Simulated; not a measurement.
Computed with DFT PBE, scalar-relativistic, plane waves, PAW. Several structures of Ta3TiSi8 were relaxed, and the powder pattern of one of them was computed from 10° to 70° in 2θ (λ = 1.5406 Å; lines under 1 % are left out).

Cu Kα1 powder pattern (kinematic, no thermal factors).
```csv
2θ (°),relative intensity
14.67,21
18.47,7
20.44,5
21.17,5
23.67,100
27.69,5
28.24,5
29.59,66
32.71,4
33.65,3
35.11,7
37.45,1
37.83,32
38.66,87
40.42,4
41.58,35
43.04,63
43.10,9
43.41,24
45.05,2
45.85,2
47.11,1
47.27,1
48.15,1
48.44,2
49.08,44
50.56,2
51.02,2
51.22,2
52.01,2
57.45,10
59.27,13
59.76,9
59.98,1
61.43,6
61.67,18
62.55,12
64.75,1
66.23,18
67.35,9
67.46,1
67.81,6
68.36,16
68.55,6
69.12,1
```

Question: Which structure gives it?
A.

```
Ti Ta Si
1.0
     7.17050    0.00000    0.00000
     0.00000    1.78045    7.02039
     0.00000   -1.78045    7.02039
Ti Ta Si
1 3 8
Direct
  0.00000 0.10693 0.10693
  0.25020 0.89101 0.89101
  0.74980 0.89101 0.89101
  0.50000 0.10837 0.10837
  0.24720 0.56067 0.56067
  0.75280 0.56067 0.56067
  0.00000 0.44454 0.44454
  0.50000 0.44348 0.44348
  0.24724 0.24816 0.24816
  0.75276 0.24816 0.24816
  0.00000 0.74668 0.74668
  0.50000 0.75031 0.75031
```

B.

```
Ti Ta Si
1.0
     4.19381   -4.34069    0.00000
     4.19381    4.34069    0.00000
     0.00000    0.00000    4.79908
Ti Ta Si
1 3 8
Direct
  0.00000 0.00000 0.50000
  0.50000 0.50000 0.00000
  0.00000 0.50000 0.75231
  0.50000 0.00000 0.24769
  0.34508 0.34508 0.50000
  0.84958 0.84958 0.00000
  0.65492 0.65492 0.50000
  0.15042 0.15042 0.00000
  0.84605 0.34205 0.25420
  0.34205 0.84605 0.74581
  0.15395 0.65795 0.25420
  0.65795 0.15395 0.74581
```

C.

```
Ti Ta Si
1.0
     4.83371    0.00000    0.00000
     1.19450    4.81481    0.00000
     1.25800    1.20580    7.51004
Ti Ta Si
1 3 8
Direct
  0.75085 0.75049 0.25043
  0.87377 0.87548 0.62518
  0.37590 0.37466 0.12475
  0.24904 0.24954 0.74943
  0.39827 0.69966 0.79923
  0.88487 0.20582 0.29506
  0.85624 0.54876 0.95566
  0.36143 0.04524 0.45011
  0.72989 0.42560 0.57348
  0.22691 0.92248 0.07870
  0.77161 0.07330 0.92639
  0.27121 0.57897 0.42157
```

Answer: B. Its strongest line, at 2θ = 23.67°, has d = λ/(2 sin θ) = 3.756 Å and is the (1 1 1) reflection of the conventional C222 cell with a = 8.388 Å, b = 8.681 Å, c = 4.799 Å. The others have their strongest lines at 40.5° (A); 41.6° (C).

The cells needn't be stable.
